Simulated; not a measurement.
# An H–O split interstitial in perovskite LaGaO3, 41 atoms, charge 0

Aim: let the atoms about the defect relax, then read the frontier levels and the spin by PBEsol, HSE06 and r²SCAN.

All numbers are computed with an electronic-structure code (PAW, plane waves).

**1. The system as built**

41 atoms (8 La, 8 Ga, 24 O, 1 H); a = 7.729 Å, b = 7.729 Å, c = 7.729 Å, α = 90.00°, β = 90.00°, γ = 90.00°. All atoms were shaken off their sites by about 0.02 Å along each axis. Defect site 1: (0.250, 0.250, 0.500). Starting moments add up to 1 μB.

Plan of the steps: (2) PBEsol relaxation at the single k point (¼, ¼, ¼), on 8 threads of Intel Xeon 6975P-C; (3) HSE06 single point at the single k point (¼, ¼, ¼), on 8 threads of Intel Xeon 6975P-C; (4) r²SCAN single point at the single k point (¼, ¼, ¼), on 8 threads of Intel Xeon 6975P-C.

**2. Relaxing the atoms with PBEsol**

File in.yaml:

```yaml
crystal:
  lattice:
    - [7.729308, 0.000000, 0.000000]
    - [0.000000, 7.729308, 0.000000]
    - [0.000000, 0.000000, 7.729308]
  atoms:
    - { symbol: La, position: [0.994760, 0.001359, 0.998651] }
    - { symbol: La, position: [0.996223, 0.997952, 0.498986] }
    - { symbol: La, position: [0.001950, 0.505589, 0.002249] }
    - { symbol: La, position: [0.004565, 0.499113, 0.503226] }
    - { symbol: La, position: [0.497017, 0.002912, 0.001813] }
    - { symbol: La, position: [0.497874, 0.004065, 0.500963] }
    - { symbol: La, position: [0.500488, 0.500975, 0.000524] }
    - { symbol: La, position: [0.499355, 0.498564, 0.496400] }
    - { symbol: Ga, position: [0.251431, 0.253406, 0.248399], spin: 0.25 }
    - { symbol: Ga, position: [0.253221, 0.246090, 0.744505], spin: 0.25 }
    - { symbol: Ga, position: [0.254601, 0.753633, 0.251375] }
    - { symbol: Ga, position: [0.249233, 0.749712, 0.748379] }
    - { symbol: Ga, position: [0.749740, 0.248379, 0.250134] }
    - { symbol: Ga, position: [0.748251, 0.243552, 0.745854] }
    - { symbol: Ga, position: [0.747114, 0.756809, 0.250837] }
    - { symbol: Ga, position: [0.749895, 0.750038, 0.751476] }
    - { symbol: O, position: [0.256387, 0.254341, 0.001544] }
    - { symbol: O, position: [0.207794, 0.200938, 0.499584], spin: 0.25 }
    - { symbol: O, position: [0.246206, 0.750937, 0.997564] }
    - { symbol: O, position: [0.248893, 0.750985, 0.499932] }
    - { symbol: O, position: [0.745177, 0.245449, 0.004574] }
    - { symbol: O, position: [0.750156, 0.251671, 0.503500] }
    - { symbol: O, position: [0.748064, 0.753210, 0.001307] }
    - { symbol: O, position: [0.754171, 0.747254, 0.499136] }
    - { symbol: O, position: [0.993162, 0.250394, 0.249950] }
    - { symbol: O, position: [0.999981, 0.253888, 0.749427] }
    - { symbol: O, position: [0.999077, 0.751010, 0.253744] }
    - { symbol: O, position: [0.003504, 0.753062, 0.748724] }
    - { symbol: O, position: [0.502150, 0.248908, 0.252017] }
    - { symbol: O, position: [0.503464, 0.251417, 0.744784] }
    - { symbol: O, position: [0.496986, 0.752749, 0.245487] }
    - { symbol: O, position: [0.500452, 0.752315, 0.753557] }
    - { symbol: O, position: [0.254545, 0.996279, 0.254999] }
    - { symbol: O, position: [0.246390, 0.000808, 0.753488] }
    - { symbol: O, position: [0.250466, 0.499841, 0.249390] }
    - { symbol: O, position: [0.250166, 0.502171, 0.751608] }
    - { symbol: O, position: [0.751363, 0.997389, 0.250343] }
    - { symbol: O, position: [0.746463, 0.997066, 0.752818] }
    - { symbol: O, position: [0.748178, 0.501326, 0.253833] }
    - { symbol: O, position: [0.746662, 0.504843, 0.744177] }
    - { symbol: H, position: [0.299645, 0.298901, 0.501677], spin: 0.25 }
  symmetry: { detect: false }
kpoints:
  mp_grid: { grid: [1, 1, 1], shift: [0.25, 0.25, 0.25] }
hamiltonian:
  xc: pbesol
magnetization:
  spin_polarized: true
scf:
  occupations: { method: fermi_dirac, width: 0.01 }
relax:
  f_tol: 0.03
  max_steps: 80
  escape_saddle: false
  adjacent_minimum: "off"
output:
  forces: true
  eigenvalues: true
  populations: true
```

Started as:

```bash
> dft run in.yaml --threads 8 --pin off --max-ram 13300MiB --runs-dir r --events-out ev --progress --plain
```

Further steps of the session: HSE06 single point; r²SCAN single point.

**Question.** What will these runs give? Wanted: for each run, top filled to lowest empty; moment.

**Answer**, as computed:

| level | time | top filled to lowest empty (eV) | moment (μB) |
| --- | --- | --- | --- |
| PBEsol, relaxation | 76 s (8 CPU threads) | 1.10 | 1.00 |
| HSE06 | 2.1 min (8 CPU threads) | 2.81 | 1.00 |
| r²SCAN | 18 s (8 CPU threads) | 1.97 | 1.00 |

```
            quantity                              value
          relaxation  18 recorded steps, 3.42 eV gained
       largest shift                       0.87 Å (H41)
largest local moment                      +0.34 μB on H
```

**Reading.** The relaxation lowers the energy by 3.42 eV; the largest shift is 0.87 Å (H41). At the same k points, PBEsol gives a spacing 1.71 eV smaller and r²SCAN gives a spacing 0.84 eV smaller than the 2.81 eV of HSE06. In a defect cell this spacing can involve defect levels, so it need not be the gap. Exact exchange costs time: HSE06 ran about 6.9 times as long as r²SCAN on the same kind of device.
